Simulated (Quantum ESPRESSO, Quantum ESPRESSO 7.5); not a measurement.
**H-SiC-H chair, 1 layer against a metal electrode, stepped through the charge of the slab**

Aim: how the results for H-SiC-H chair, 1 layer against a metal electrode change with the charge of the slab.

Method: plane-wave DFT, PBE, GBRV ultrasoft pseudopotentials (geometry by pw.x at PBE-D3(BJ), GBRV ultrasoft), in Quantum ESPRESSO 7.5.

## Step 1: The starting structure

The cell holds 4 atoms: 2 H, 1 C and 1 Si. Its edges and angles: a = 3.086 Å, b = 3.086 Å, c = 19.113 Å, α = 90.0°, β = 90.0°, γ = 120.0°. Vacuum lies along c.

Set-up: The slab is relaxed neutral under PBE-D3(BJ), then held. ESM with bc3: vacuum below and a metal electrode about 6 Å above the top atoms. Fermi-Dirac smearing of 0.004 Ry and a dense mesh. Charges are set per cell from the starting area.

Members 2, 3, 4.5, 6, 7 and 8 took the same steps and show in the table alone.

This sheet is a model structure: its symmetry is held, and its stability is not tested here.

## Step 2: Variable-cell relaxation of the reference

What the set-up leaves free in this member is relaxed.

Contents of ref.relax.in:

```
&control
  prefix = 'ref.relax'
  outdir = './out'
  pseudo_dir = './pseudo'
  nstep = 80
  forc_conv_thr = 0.0004
  calculation = 'vc-relax'
  etot_conv_thr = 1e-06
/
&system
  ibrav = 0
  nat = 4
  ntyp = 3
  ecutwfc = 50
  ecutrho = 250
  vdw_corr = 'grimme-d3'
  dftd3_version = 4
  occupations = 'smearing'
  smearing = 'fd'
  degauss = 0.004
/
&electrons
  conv_thr = 1e-09
  mixing_beta = 0.4
  electron_maxstep = 120
  mixing_mode = 'plain'
/
&ions
/
&cell
  cell_dofree = '2Dxy'
  press_conv_thr = 0.3
/
ATOMIC_SPECIES
  H   1.0080  h_pbe_v1.4.uspp.F.UPF
  C   12.0110  c_pbe_v1.2.uspp.F.UPF
  Si  28.0850  si_pbe_v1.uspp.F.UPF
CELL_PARAMETERS angstrom
  3.08550000000000 0.00000000000000 0.00000000000000
  -1.54275000000000 2.67212138337689 0.00000000000000
  0.00000000000000 0.00000000000000 19.11333333333333
ATOMIC_POSITIONS crystal
  H   0.666666666700 0.333333333300 0.418555981863
  C   0.666666666700 0.333333333300 0.474537844437
  Si  0.333333333300 0.666666666700 0.507150331357
  H   0.333333333300 0.666666666700 0.581444018137
K_POINTS automatic
  12 12 1 0 0 0
```

On the command line:

```sh
> OMP_NUM_THREADS=1 mpirun -n 2 pw.x -nk 2 -in ref.relax.in > ref.relax.out
```

Output:

```text
Program PWSCF v.7.5 starts
[citation notice left out]

     Parallel version (MPI & OpenMP), running on       2 processor cores
     Number of MPI processes:                 2
     Threads/MPI process:                     1

     MPI processes distributed on     1 nodes
[...]
Current dimensions of program PWSCF are:
     Max number of different atomic species (ntypx) = 10
     Max number of k-points (npk) =  40000
     Max angular momentum in pseudopotentials (lmaxx) =  4
     Message from routine setup:
     using ibrav=0 with symmetry is DISCOURAGED, use correct ibrav instead

     K-points division:     npool     =       2
     Subspace diagonalization in iterative solution of the eigenvalue problem:
     a serial algorithm will be used

     G-vector sticks info
     --------------------
     sticks:   dense  smooth     PW     G-vecs:    dense   smooth      PW
     Sum         583     475    151                71047    50785    8507

     Using Slab Decomposition

     bravais-lattice index     =            0
     lattice parameter (alat)  =       5.8307  a.u.
     unit-cell volume          =    1063.4443 (a.u.)^3
     number of atoms/cell      =            4
     number of atomic types    =            3
     number of electrons       =        10.00
     number of Kohn-Sham states=            9
     kinetic-energy cutoff     =      50.0000  Ry
     charge density cutoff     =     250.0000  Ry
     scf convergence threshold =      1.0E-09
     mixing beta               =       0.4000
     number of iterations used =            8  plain     mixing
     energy convergence thresh.=      1.0E-06
     force convergence thresh. =      4.0E-04
     press convergence thresh. =      3.0E-01
     Exchange-correlation= SLA  PW   PBE  PBE
                           (   1   4   3   4   0   0   0)
     nstep                     =           80

     celldm(1)=   5.830750  celldm(2)=   0.000000  celldm(3)=   0.000000
     celldm(4)=   0.000000  celldm(5)=   0.000000  celldm(6)=   0.000000

     crystal axes: (cart. coord. in units of alat)
               a(1) = (   1.000000   0.000000   0.000000 )
               a(2) = (  -0.500000   0.866025   0.000000 )
               a(3) = (   0.000000   0.000000   6.194566 )

     reciprocal axes: (cart. coord. in units 2 pi/alat)
               b(1) = (  1.000000  0.577350 -0.000000 )
               b(2) = (  0.000000  1.154701  0.000000 )
               b(3) = (  0.000000 -0.000000  0.161432 )

     PseudoPot. # 1 for H  read from file:
     ./pseudo/h_pbe_v1.4.uspp.F.UPF
     Pseudo is Ultrasoft, Zval =  1.0
     Generated by new atomic code, or converted to UPF format
     Using radial grid of  615 points,  2 beta functions with:
                l(1) =   0
                l(2) =   0
     Q(r) pseudized with  8 coefficients,  rinner =    0.700

     PseudoPot. # 2 for C  read from file:
     ./pseudo/c_pbe_v1.2.uspp.F.UPF
     Pseudo is Ultrasoft + core correction, Zval =  4.0
     Generated by new atomic code, or converted to UPF format
     Using radial grid of  721 points,  4 beta functions with:
                l(1) =   0
                l(2) =   0
                l(3) =   1
                l(4) =   1
     Q(r) pseudized with  8 coefficients,  rinner =    1.100   1.100   1.100

     PseudoPot. # 3 for Si read from file:
     ./pseudo/si_pbe_v1.uspp.F.UPF
     Pseudo is Ultrasoft + core correction, Zval =  4.0
     Generated by new atomic code, or converted to UPF format
     Using radial grid of  899 points,  6 beta functions with:
                l(1) =   0
                l(2) =   0
                l(3) =   1
                l(4) =   1
                l(5) =   2
                l(6) =   2
     Q(r) pseudized with  8 coefficients,  rinner =    0.900   0.900   0.900
                                                       0.900   0.900

     atomic species   valence    mass     pseudopotential
     H                 1.00     1.00800     H ( 1.00)
     C                 4.00    12.01100     C ( 1.00)
     Si                4.00    28.08500     Si( 1.00)

      6 Sym. Ops. (no inversion) found

   Cartesian axes

     site n.     atom                  positions (alat units)
         1        H      tau(   1) = (   0.5000000   0.2886751   2.5927726  )
         2        C      tau(   2) = (   0.5000000   0.2886751   2.9395560  )
         3        Si     tau(   3) = (  -0.0000000   0.5773503   3.1415762  )
         4        H      tau(   4) = (  -0.0000000   0.5773503   3.6017933  )

     --------------------------------------------
     DFT-D3 Dispersion Correction (3-body terms):
     --------------------------------------------
       Reference C6 values for interpolation:

         atom   Coordination number   C6
         H          0.912             6.05
         H          0.000            15.18
         C          0.000            98.23
         C          0.987            86.49
         C          1.998            58.72
         C          2.999            51.56
         C          3.984            36.41
         Si         0.000           635.71
         Si         0.951           540.53
         Si         1.944           466.25
         Si         2.941           443.01
         Si         3.868           299.55

       Values used:

         atom   Coordination number  R0_AB[au]  C6      C8
         H          1.042            2.062      6.15     74.32
         C          3.993            2.750     36.66   1060.41
         Si         5.007            3.583    299.55  21425.64
         H          0.994            2.062      6.19     74.79

         Molecular C6 ( Ry / a.u.^6 ) =       791.94

     number of k points=    19  Fermi-Dirac smearing, width (Ry)=  0.0040
                       cart. coord. in units 2pi/alat
        k(    1) = (   0.0000000   0.0000000   0.0000000), wk =   0.0138889
        k(    2) = (   0.0000000   0.0962250   0.0000000), wk =   0.0833333
        k(    3) = (   0.0000000   0.1924501   0.0000000), wk =   0.0833333
        k(    4) = (   0.0000000   0.2886751   0.0000000), wk =   0.0833333
        k(    5) = (   0.0000000   0.3849002   0.0000000), wk =   0.0833333
        k(    6) = (   0.0000000   0.4811252   0.0000000), wk =   0.0833333
        k(    7) = (   0.0000000  -0.5773503   0.0000000), wk =   0.0416667
        k(    8) = (   0.0833333   0.1443376   0.0000000), wk =   0.0833333
        k(    9) = (   0.0833333   0.2405626   0.0000000), wk =   0.1666667
        k(   10) = (   0.0833333   0.3367877   0.0000000), wk =   0.1666667
[...]
atom    1 type  1   force =     0.00000000    0.00000000   -0.00212439
     atom    2 type  2   force =     0.00000000    0.00000000   -0.00841400
     atom    3 type  3   force =     0.00000000    0.00000000    0.00577967
     atom    4 type  1   force =     0.00000000    0.00000000    0.00475872

     Total force =     0.011461     Total SCF correction =     0.000008

     Computing stress (Cartesian axis) and pressure

     negative rho (up, down):  1.451E-04 0.000E+00
          total   stress  (Ry/bohr**3)                   (kbar)     P=        5.26
   0.00004037  -0.00000000   0.00000000            5.94       -0.00        0.00
   0.00000000   0.00004037   0.00000000            0.00        5.94        0.00
   0.00000000   0.00000000   0.00002649            0.00        0.00        3.90

     Energy error            =      1.5E-03 Ry
     Gradient error          =      8.4E-03 Ry/Bohr
     Cell gradient error     =      5.9E+00 kbar

     number of scf cycles    =   3
     number of bfgs steps    =   2

     enthalpy           old  =     -23.4807138622 Ry
     enthalpy           new  =     -23.4822374421 Ry

     CASE: enthalpy          _new < enthalpy          _old

     new trust radius        =       0.0094667915 bohr
     new conv_thr            =       0.0000000002 Ry

     new unit-cell volume =   1069.75233 a.u.^3 (   158.52094 Ang^3 )
     density =      0.44113 g/cm^3

CELL_PARAMETERS (angstrom)
   3.094637528  -0.000000000   0.000000000
  -1.547318764   2.680034715   0.000000000
   0.000000000   0.000000000  19.113333333

ATOMIC_POSITIONS (crystal)
H                0.6666666667        0.3333333333        0.4175546894
C                0.6666666667        0.3333333333        0.4753917928
Si               0.3333333333        0.6666666667        0.5053610144
H                0.3333333333        0.6666666667        0.5833806792

[...]
NEW-OLD atomic charge density approx. for the potential
     New effective cutoffs (rho, wfc):  249.73   49.99

     negative rho (up, down):  1.434E-04 0.000E+00

     total cpu time spent up to now is       37.4 secs

     per-process dynamical memory:    99.2 Mb

[...]
!    total energy              =     -23.48242653 Ry
[...]
Total force =     0.006802     Total SCF correction =     0.000009
[...]
number of bfgs steps    =   3
[...]
new trust radius        =       0.0133517277 bohr
[...]
!    total energy              =     -23.48256807 Ry
[...]
Total force =     0.005959     Total SCF correction =     0.000012
[...]
number of bfgs steps    =   4
[...]
new trust radius        =       0.0074806868 bohr
[...]
!    total energy              =     -23.48260206 Ry
[...]
Total force =     0.002646     Total SCF correction =     0.000001
[...]
number of bfgs steps    =   5
[...]
new trust radius        =       0.0029617293 bohr
[...]
!    total energy              =     -23.48260966 Ry
[...]
Total force =     0.001577     Total SCF correction =     0.000003
[...]
number of bfgs steps    =   6
[...]
new trust radius        =       0.0031806113 bohr
[...]
!    total energy              =     -23.48261573 Ry
[...]
Total force =     0.001796     Total SCF correction =     0.000004
[...]
number of bfgs steps    =   7
[...]
new trust radius        =       0.0027225309 bohr
[...]
!    total energy              =     -23.48261930 Ry
[...]
Total force =     0.001369     Total SCF correction =     0.000000
[...]
number of bfgs steps    =   8
[...]
new trust radius        =       0.0012963711 bohr
[...]
!    total energy              =     -23.48262022 Ry
[...]
Total force =     0.000437     Total SCF correction =     0.000001
[...]
Self-consistent Calculation

     iteration #  1     ecut=    50.00 Ry     beta= 0.40
     Davidson diagonalization with overlap
     c_bands:  1 eigenvalues not converged
     c_bands:  1 eigenvalues not converged
     c_bands:  1 eigenvalues not converged
     c_bands:  1 eigenvalues not converged
     c_bands:  1 eigenvalues not converged
     ethr =  1.00E-06,  avg # of iterations = 17.3

     negative rho (up, down):  1.184E-04 0.000E+00

     total cpu time spent up to now is      103.6 secs

     total energy              =     -23.39856868 Ry
     estimated scf accuracy    <       0.61126248 Ry

[...]
iteration # 12     ecut=    50.00 Ry     beta= 0.40
[...]
negative rho (up, down):  1.480E-04 0.000E+00

[...]
End of self-consistent calculation

          k = 0.0000 0.0000 0.0000 (  6549 PWs)   bands (ev):

   -16.7294 -10.3379  -5.6880  -3.3013  -3.3013   0.6422   1.8287   2.3473
     2.5636

          k = 0.0000 0.0955 0.0000 (  6499 PWs)   bands (ev):

   -16.6223 -10.2589  -5.6544  -3.8571  -3.4474   0.7694   1.9671   2.4545
     2.9056

          k = 0.0000 0.1910 0.0000 (  6481 PWs)   bands (ev):

   -16.3064 -10.0400  -5.6211  -5.0503  -3.8066   1.1271   2.3672   2.6488
     2.9855

          k = 0.0000 0.2865 0.0000 (  6463 PWs)   bands (ev):

   -15.8019  -9.7595  -6.5689  -5.3915  -4.2276   1.5502   2.2404   2.9859
     3.3185

          k = 0.0000 0.3820 0.0000 (  6448 PWs)   bands (ev):

   -15.1596  -9.6847  -7.5865  -5.3885  -4.5921   1.2822   2.5396   3.4461
     4.1542

          k = 0.0000 0.4775 0.0000 (  6422 PWs)   bands (ev):

   -14.5141 -10.1573  -7.8168  -5.4770  -4.8324   0.9227   2.7980   3.8267
     4.4465

[...]
the Fermi energy is    -1.8672 ev

!    total energy              =     -23.48262492 Ry
     estimated scf accuracy    <          1.4E-11 Ry
     smearing contrib. (-TS)   =      -0.00000000 Ry
     internal energy E=F+TS    =     -23.48262492 Ry

     The total energy is F=E-TS. E is the sum of the following terms:
     one-electron contribution =    -176.03140328 Ry
     hartree contribution      =      89.81993411 Ry
     xc contribution           =      -9.45031342 Ry
     ewald contribution        =      72.20424239 Ry
     DFT-D3 Dispersion         =      -0.02508472 Ry

     convergence has been achieved in  12 iterations

     negative rho (up, down):  1.480E-04 0.000E+00

     Forces acting on atoms (cartesian axes, Ry/au):

     atom    1 type  1   force =     0.00000000    0.00000000    0.00020915
     atom    2 type  2   force =     0.00000000    0.00000000   -0.00030875
     atom    3 type  3   force =     0.00000000    0.00000000    0.00020336
     atom    4 type  1   force =     0.00000000    0.00000000   -0.00010377

     Total force =     0.000437     Total SCF correction =     0.000001

     Computing stress (Cartesian axis) and pressure

     negative rho (up, down):  1.480E-04 0.000E+00
          total   stress  (Ry/bohr**3)                   (kbar)     P=       -0.06
   0.00000000  -0.00000000   0.00000000            0.00       -0.00        0.00
  -0.00000000   0.00000000   0.00000000           -0.00        0.00        0.00
   0.00000000   0.00000000  -0.00000132            0.00        0.00       -0.19

[...]
=------------------------------------------------------------------------------=
   JOB DONE.
=------------------------------------------------------------------------------=
```

Elapsed: 2 min, on 2 MPI ranks of Arm Neoverse V2, shared host; peak memory 0.44 GiB.

The steps of the relaxation:

```
step  energy less that of the first step (eV)  largest force (eV/Å)  volume (Å³)
   1                                   0.0000                2.1845       157.59
   2                                  -0.0715                1.2801       157.76
   3                                  -0.0923                0.2163       158.12
   4                                  -0.0948                0.1373       158.52
   5                                  -0.0968                0.1078       159.17
   6                                  -0.0972                0.0549       159.53
   7                                  -0.0973                0.0274       159.68
   8                                  -0.0974                0.0328       159.83
   9                                  -0.0975                0.0209       159.96
  10                                  -0.0975                0.0079       160.00
  11                                  -0.0975                0.0079       160.00
```

| cell as run | before | after | change |
| --- | --- | --- | --- |
| a (Å) | 3.086 | 3.109 | +0.8 % |
| b (Å) | 3.086 | 3.109 | +0.8 % |

The atoms that moved most (Å, along periodic axes as changes of fractional coordinates times the final cell, across vacuum about the mean position):

```csv
atom,dx,dy,dz,length
H4,0.000,0.000,0.044,0.044
Si3,0.000,0.000,-0.034,0.034
H1,0.000,0.000,-0.025,0.025
C2,0.000,0.000,0.015,0.015
```

 The last row is no step: it is a fresh SCF in the final cell with a new plane-wave basis, -0 meV from the row before.

Numbers from this step:

```
free energy  : -319.4974 eV
Fermi energy : -1.867 eV
```

(Part 1 of 3 ends here.)

[Logs are printed without paths, hosts, clocks, repeated set-up lines and the standing remarks that a program may print on its own settings, such as how far it seeks lower states.]

[Hosts, paths, dates, database ids (printed as entryN), source tags and the programs' standing remarks are cut or masked in the printed files.]

[Maps of the electrostatic potential energy from the unnamed code leave out the sawtooth potential of an applied field or a dipole correction, so their vacuum need not be flat; planar profiles and work functions include it.]
